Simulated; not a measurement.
This log comes from an electronic-structure code, run on GaAs in the h-MgO structure. Cell and atoms come from a relaxation with r2SCAN.

Structure:
```cif
data_structure
_symmetry_space_group_name_H-M 'P 1'
_symmetry_Int_Tables_number 1
_cell_length_a 4.2498
_cell_length_b 4.2498
_cell_length_c 5.7732
_cell_angle_alpha 90.000
_cell_angle_beta 90.000
_cell_angle_gamma 120.000
_cell_volume 90.30
loop_
_atom_site_label
_atom_site_type_symbol
_atom_site_fract_x
_atom_site_fract_y
_atom_site_fract_z
_atom_site_occupancy
Ga1 Ga 0.33333 0.66667 0.25000 1
Ga2 Ga 0.66667 0.33333 0.75000 1
As1 As 0.66667 0.33333 0.25000 1
As2 As 0.33333 0.66667 0.75000 1
```

The log, with set-up remarks and timings taken out:
```
scf.n_extra_bands = 5 over 28 filled bands (N_el = 56.0): the run solves 33 bands
Pseudopotential: Ga, paw, valence charge 13, recommended cutoff 420 eV
Pseudopotential: As, paw, valence charge 15, recommended cutoff 420 eV
Crystal: 4 atoms, lattice volume = 90.298 Å³
Basis set: ecut = 420 eV, 1753 PW (Γ)
Symmetry: 24 space group operations
Space group: P63/mmc (ITA 194)
k-points: 21 of 144
preconditioner: auto → none  [σ=0.020 eV  ℏωp=23.4 eV]
[warm-up without exact exchange]
SCF 1 converged in 11 iterations: F = -17278.404679 eV  dr2 = 1.98e-10
[exact exchange on]
Exchange kernel: α = 0.2500, screened, ω = 0.2079 Å⁻¹, Wigner–Seitz truncation, v(0) = 1046.7821 eV·Å³, q-mesh 6×6×4
SCF 2 stopped early in 8 iterations: F = -17281.598139 eV  dr2 = 2.28e-5
hybrid outer 1: dexx = +3.297e-2 eV, tail = 2.20e-4 eV
SCF 3 converged in 8 iterations: F = -17281.598206 eV  dr2 = 9.22e-10
hybrid outer 2: dexx = +6.899e-6 eV, tail = 9.31e-8 eV, Δε = 4.49e-3 eV
SCF 4 converged in 4 iterations: F = -17281.598205 eV  dr2 = 7.99e-10
hybrid outer 3: dexx = +1.156e-8 eV, tail = 2.14e-9 eV, Δε = 1.82e-4 eV, ΔF = 9.25e-17 eV/Å
Free energy (F): -17281.598205 eV
Internal energy: -17281.594115 eV  (E = F + TS)
E sigma→0 (E₀):  -17281.596160 eV
Entropy (-TS):   -0.004090 eV (-1.023 meV/atom)
Fermi energy:    8.237140 eV
--- Per-component energies (eV) ---
  E_band       = -773.832949
  E_kinetic    = 433.441418
  E_local      = -7790.474882
  E_nonlocal   = -490.220396
  E_hartree    = 3934.522165
  E_xc         = -238.227023
  E_vxc        = -219.177423
  E_exx        = -218.094593
  E_paw        = -7491.263247
  E_vpaw       = -140.255709
  E_ewald      = -5419.981361
  E_core_change = -1.295996
  E_smearing   = -0.004090
--- Forces (eV/Å), atoms counted from 1 ---
  atom   1  Ga      0.00000      0.00000      0.00000
  atom   2  Ga      0.00000      0.00000      0.00000
  atom   3  As      0.00000      0.00000      0.00000
  atom   4  As      0.00000      0.00000      0.00000
--- Stress (GPa, compression-positive) ---
       -0.037262       0.000000       0.000000
        0.000000      -0.037262       0.000000
        0.000000       0.000000       1.372155
  P = ⅓ Tr σ = 0.4325 GPa (4.325 kbar)
--- Band table (eV; the first three rows and the last of 21) ---
  k-point 0: bands = […, 2.3056, 5.5245, 5.5245, 5.7169, 7.3796, 7.3796, 8.8392, 9.1860, 11.5176, 11.5176, …]
  k-point 1: bands = […, 3.2699, 5.7477, 5.7477, 6.2789, 6.8848, 7.0477, 7.0477, 10.6574, 11.6540, 11.6540, …]
  k-point 2: bands = […, 5.0481, 5.0481, 6.3440, 6.3440, 6.3440, 6.3440, 8.2042, 8.2042, 12.2484, 12.2484, …]
  k-point 20: bands = […, 0.1733, 0.1733, 3.6159, 3.6159, 8.2037, 8.2037, 10.9792, 10.9792, 13.4833, 13.4833, …]
```

Question: What input produced it? Give the YAML.

Answer:
```yaml
crystal:
  # lattice and atoms as above
kpoints:
  mp_grid: { grid: [6, 6, 4] }
hamiltonian:
  xc: hse06
scf:
  occupations: { method: fermi_dirac, width: 0.02 }
  n_extra_bands: 5
output:
  forces: true
  stress: true
  eigenvalues: true
```
The exchange loop and the term E_exx show exact exchange. A single point prints forces and stress when the output block asks for them. The lines shown narrow the functional down without fixing it; this is the one that was run. Keys that only write grids to files are left aside. Keys that aren't typed take their defaults; thresholds and the kind of smearing can't be read off these lines.

With HSE06 the bands overlap by 1.21 eV (counted from 1, band 28 peaks at k = (1/6, 1/6, 1/4) and band 29 bottoms out at Γ–A (0.50 of the way from Γ)): no gap. (Only one starting filling was tried, which a hybrid may keep.)

Command: `dft run input.yaml --threads 2 --pin off --max-ram 2211MiB --backend cpu --events-out ev --progress --plain --runs-dir out`. It took 4.1 min on 2 threads of Intel(R) Xeon(R) Processor @ 2.50GHz (Skylake/Cascade Lake), on a shared host, load about 0.8 per core; peak host memory 1.8 GiB.

All values are calculated for a non-magnetic cell, which may be hypothetical.

Spin-orbit coupling is left out.

The program warns that its thresholds are loose for a hybrid's stress.

Overlapping bands make a metal at that level, for which these meshes are coarse; small forces, stresses and energy differences are uncertain.

The meshes of the hybrids are coarse, so their gaps aren't converged to the digits shown.
